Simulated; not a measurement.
Theory: DFT PBE, scalar-relativistic, plane waves, PAW, and for the lanthanide a 4f-in-core norm-conserving potential. All cells share a 660 eV cutoff and Γ-centred k meshes spaced at most about 0.3 Å⁻¹ (about 0.25 or finer for metals, 2π included). No spin polarisation.

All energies are static (0 K, no zero-point motion).

Two relaxed structures of Pr4Sb:

A. Space group I4/mmm (No. 139), tetragonal, a = 6.200 Å, c = 10.042 Å. Pr on a site of symmetry 4mm has 1 Sb at 3.07 Å, 4 Pr at 3.66 Å, 1 Pr at 3.90 Å and 8 Pr at 4.36–4.52 Å; Pr on a site of symmetry mmm is surrounded by 2 Sb at 3.10 Å, 4 Pr at 3.66 Å and 8 Pr at 4.36–4.38 Å; Sb has 6 Pr at 3.07–3.10 Å.

B. Space group Pm-3m (No. 221), cubic, a = 5.992 Å. Pr on a site of symmetry 4/mmm has 2 Sb at 3.00 Å and 12 Pr at 4.24 Å; Pr on a site of symmetry m-3m has 12 Pr at 4.24 Å; around Sb lie 6 Pr at 3.00 Å.

Task: Which form is favoured at zero pressure, and by what margin per atom?

Result: A is lower, by 112 meV/atom. A has space group I4/mmm (No. 139), 38.6 Å³/atom and no gap on its mesh; B has space group Pm-3m (No. 221), 43.0 Å³/atom and no gap. The denser one is the lower, and pressure would at first widen the difference. Both come from invented guesses. The lowest form computed isn't among them: it has space group Cmmm (No. 65), 35.7 Å³/atom and lies 213 meV/atom below the best shown.

Spin–orbit coupling, which can matter for Sb, is left out. Cells relaxed within their symmetry can be saddle points. Some types were kept out of the candidates beforehand, so the set may lack a known form.

The lanthanide is trivalent by construction, without f bands, f moments or other valences.
